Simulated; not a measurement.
An input:

```yaml
crystal:
  lattice:
    - [-1.6100263885, 1.6100263885, 1.6100263885]
    - [1.6100263885, -1.6100263885, 1.6100263885]
    - [1.6100263885, 1.6100263885, -1.6100263885]
  atoms:
    - { symbol: W, position: [0.0, 0.0, 0.0] }
hamiltonian:
  xc: blyp
  pseudopotentials:
    kind: paw_fr
    paw:
      W: "pseudopotentials/W.paw"
basis:
  ecutwfc: 420
  fft_grid_basis: typed
kpoints:
  mp_grid: { grid: [14, 14, 14], shift: [0, 0, 0] }
magnetization:
  noncollinear: true
  spin_orbit: true
scf:
  occupations: { method: fermi_dirac, width: 0.1 }
```

and its output:

```
Engine: dft, x86_64-unknown-linux-gnu
Pseudopotentials: kind: paw_fr
Pseudopotential: W, paw_fr, valence charge 14, recommended cutoff 420 eV (normal) 
Functional definition: BLYP
  parameter beta = 0.0042
  parameter a = 0.04918
  parameter b = 0.132
  parameter c = 0.2533
  parameter d = 0.349
  exchange = b88_x(beta = beta)
  correlation = lyp_c(a = a, b = b, c = c, d = d)
non-collinear run that drives no moment, with spin-orbit: no starting moment large enough to seed its density (crystal.atoms[].spin), no starting occupations that ask for one, no magnetisation constraint and no magnetic field, so the semilocal B_xc is pinned to zero
Crystal: 1 atoms, lattice volume = 16.694 Å³
Basis set: ecut = 420 eV, 321 PW (Γ), exchange–correlation on 40×40×40 points (8 copies of the dense FFT grid, shifted against one another)
Bands: 22, of which v1, the nominal top of the filled ones, is band 14 counted from 1 (13 counted from 0)
Symmetry: 48 space group operations + 48 with time reversal
Magnetic group: BNS 229.141 (UNI 1643), of the structure as read, at distance tolerance 2.6e-5 Å
k-points: 104 of 2744
Projection manifold: j_resolved (fully-relativistic pseudo-atomic orbitals)
Non-local potential: W, projectors of the file, l = 0: 3, l = 1: 4, l = 2: 4, l = 3: 2
PAW form: soft (Blöchl's): semilocal exchange-correlation on the pseudo side does not see the compensation charge
PAW frozen core: W, regenerated for the run's functional, and the local potential with it (the file was generated under x = pbe(κ = 0.804, μ = 0.2195149727645171), c = pbe(β = 0.06672455060314922))
PAW one-centre angular grid: W, 590 points (default); XC on 64 Gauss nodes
Initial density: superposition of atomic densities (chi_scale 0.1, normalization cell)
Initial wavefunctions: pseudopotential atomic-orbital guess
Functional: x = b88, c = lyp
SCF iter   1: F=—  HF=-10434.015443 eV  |F-HF|=—  |Δ(HF+E_count)|=         —  Δρ=5.41e-2  dr2=3.80e-1  dr2_m=0.00e0 (ungated)  ethr=3.10e-3  |M|=0.00e0 ∫|m|=0.00e0 μB  |m|>n=0.0e0 m-floor=0.0e0 τ_xc=0.0e0  β_m=0.30  ⟨swp⟩=6.2  Hψ=6035  notcnv=0  defer=4
SCF iter   2: F=—  HF=-10433.921295 eV  |F-HF|=—  |Δ(HF+E_count)|=   9.41e-2  Δρ=3.33e-2  dr2=1.12e-1  dr2_m=0.00e0 (ungated)  ethr=2.72e-3  |M|=0.00e0 ∫|m|=0.00e0 μB  |m|>n=0.0e0 m-floor=0.0e0 τ_xc=0.0e0  β_m=0.48  ⟨swp⟩=2.0  Hψ=1872  notcnv=0  defer=154
SCF iter   3: F=—  HF=-10433.902981 eV  |F-HF|=—  |Δ(HF+E_count)|=   1.83e-2  Δρ=8.72e-3  dr2=4.09e-3  dr2_m=0.00e0 (ungated)  ethr=7.99e-4  |M|=0.00e0 ∫|m|=0.00e0 μB  |m|>n=0.0e0 m-floor=0.0e0 τ_xc=0.0e0  β_m=0.69  ⟨swp⟩=2.9  Hψ=2015  notcnv=0  defer=154
SCF iter   4: F=—  HF=-10433.904177 eV  |F-HF|=—  |Δ(HF+E_count)|=   1.20e-3  Δρ=7.30e-4  dr2=9.49e-5  dr2_m=0.00e0 (ungated)  ethr=2.92e-5  |M|=0.00e0 ∫|m|=0.00e0 μB  |m|>n=0.0e0 m-floor=0.0e0 τ_xc=0.0e0  β_m=0.71  ⟨swp⟩=2.5  Hψ=1839  notcnv=0  defer=154
SCF iter   5: F=—  HF=-10433.904144 eV  |F-HF|=—  |Δ(HF+E_count)|=   3.34e-5  Δρ=8.22e-5  dr2=2.62e-7  dr2_m=0.00e0 (ungated)  ethr=6.78e-7  |M|=0.00e0 ∫|m|=0.00e0 μB  |m|>n=0.0e0 m-floor=0.0e0 τ_xc=0.0e0  β_m=0.85  ⟨swp⟩=2.1  Hψ=1671  notcnv=0  defer=154
SCF iter   6: F=-10433.904144 eV  HF=-10433.904144 eV  |F-HF|=7.73e-10  |Δ(HF+E_count)|=   5.66e-7  Δρ=4.93e-6  dr2=2.16e-9  dr2_m=0.00e0 (ungated)  ethr=7.14e-10  |M|=0.00e0 ∫|m|=0.00e0 μB  |m|>n=0.0e0 m-floor=0.0e0 τ_xc=0.0e0  ⟨swp⟩=2.3  Hψ=2338  notcnv=0
SCF 1 converged in 6 iterations: F = -10433.904144 eV  dr2 = 2.16e-9
SCF converged after 6 iterations
Magnetization: |M| = 0.0000 μB,  M = (+0.0000, +0.0000, +0.0000) μB
Absolute magnetization: 0.0000 μB (∫|m|)
  site 0: m = (+0.0000, +0.0000, +0.0000) μB, |m| = 0.0000 μB  (R = 1.15 Å)
Free energy (F): -10433.904144 eV
Harris-Foulkes:  -10433.904144 eV  (|F-HF|=7.73e-10)
Internal energy: -10433.885343 eV  (E = F + TS)
E sigma→0 (E₀):  -10433.894744 eV
Entropy (-TS):   -0.018801 eV (-18.801 meV/atom)
Fermi energy:    21.862325 eV
--- Per-component energies (eV) ---
  E_band       = -94.649850
  E_kinetic    = 448.704827
  E_local      = -637.003340  (includes V_loc(G=0)·N_el)
  E_nonlocal   = -4.226429
  E_hartree    = 227.068686
  E_xc         = -262.167681
  E_vxc        = -232.984138  (∫ρ·V_xc dr)
  E_paw        = -8611.588336  (= ΣΔE_a)
  E_vpaw       = -123.279098  (= ΣTr[D̂ρ^β])
  E_aug_tail   = -0.000062  (compensation charges beyond the density's cutoff)
  E_ewald      = -1594.868209
  E_core_change = 0.195201  (= ΣΔE_core)
  E_smearing   = -0.018801  (= −TS)
  E_closure    = -0.000000  (closes the sum)
  Σ components = -10433.904144   (vs F -10433.904144, Δ=0.00e0)
```

The run behind this took 6.7 s of wall time on 2 threads (processor not recorded). The program was a development build.
